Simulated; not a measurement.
Relaxing ZrSe2 (CdI2-type structure)

The computed numbers are results of r²SCAN, scalar-relativistic (no spin polarisation) in a plane-wave PAW code at 500 eV, 10×10×6 k-mesh, Gaussian smearing of 0.05 eV; PAW files: the program's generated set soft_2.

The compound is reported in the structure type of the start.

The first cell:

```xyz
3
Lattice="3.8241 0.0000 0.0000 -1.9120 3.3117 0.0000 0.0000 0.0000 6.1690" Properties=species:S:1:pos:R:3 pbc="T T T"
Zr    0.0000    0.0000    0.0000
Se    0.0000    2.2078    1.5546
Se    1.9120    1.1039    4.6144
```

The runs in order:

```
run        level   k-mesh                                   kind  V (Å³/atom)  P (GPa)  E − E(final) (meV/atom)  gap on the mesh (eV)
  1  PBE, 420 eV    6×6×4                 cell and atoms relaxed        28.35      0.0                        –                  0.42
  2       r²SCAN  10×10×6  shape and atoms relaxed, volume fixed        28.35     -0.4                      2.9                  0.81
  3       r²SCAN  10×10×6  shape and atoms relaxed, volume fixed        28.23     -0.5                      2.5                  0.83
  4       r²SCAN  10×10×6  shape and atoms relaxed, volume fixed        26.82      0.0                      0.1                  0.72
  5       r²SCAN  10×10×6  shape and atoms relaxed, volume fixed        26.88      0.0                      0.0                  0.76
  6       r²SCAN  10×10×6  shape and atoms relaxed, volume fixed        29.46     -0.6                      6.7                  0.87
  7       r²SCAN  10×10×6  shape and atoms relaxed, volume fixed        26.96     -0.1                      0.0                  0.77
  8       r²SCAN  10×10×6  shape and atoms relaxed, volume fixed        26.50      0.2                      0.3                  0.74
  9       r²SCAN  10×10×6  shape and atoms relaxed, volume fixed        26.79      0.0                      0.0                  0.76
```

At this volume the pressure is 0.03 GPa.

The final structure (symmetry read at 0.01 Å). Symmetry: P-3m1, No. 164, trigonal system. The conventional cell has a = 3.809 Å, b = 3.809 Å, c = 6.397 Å, α = 90.00°, β = 90.00°, γ = 120.00°. Zr (site symmetry -3m) has 6 Se at 2.70 Å as nearest neighbours. Se (site symmetry 3m) is surrounded by 3 Zr at 2.70 Å. (Shells end 15 % past the nearest neighbour.)

| atom | site | symmetry | x | y | z |
| --- | --- | --- | --- | --- | --- |
| Zr | 1a | -3m. | 0.0000 | 0.0000 | 0.0000 |
| Se | 2d | 3m. | 0.3333 | 0.6667 | 0.2442 |

- At the final geometry the gap, band path included, is 0.76 eV.
- The elastic tensor is positive definite (smallest eigenvalue 6.1 GPa).
- The runs in the table took roughly 4 core-minutes.

**Why it comes out so.**

Within 0.6 eV of the edges the projected states are 92 % Se 4p at the top of the valence band and 79 % Zr 4d at the bottom of the conduction band. Crossing the gap moves an electron from the anion's filled p shell to the metal's empty orbitals, as in polar semiconductors.

Kohn–Sham gaps of semilocal functionals lie under measured ones, often by a third or more. The structure is built of weakly bound layers, and this functional has no dispersion term, so their spacing and all that hangs on it (volume, the soft elastic constants, low modes, dielectric constants) are poorly given.

Hardware for the timed run behind this: 4 threads of AMD EPYC 9R45 (Zen 5). The host was shared with other jobs. The program was a development build.
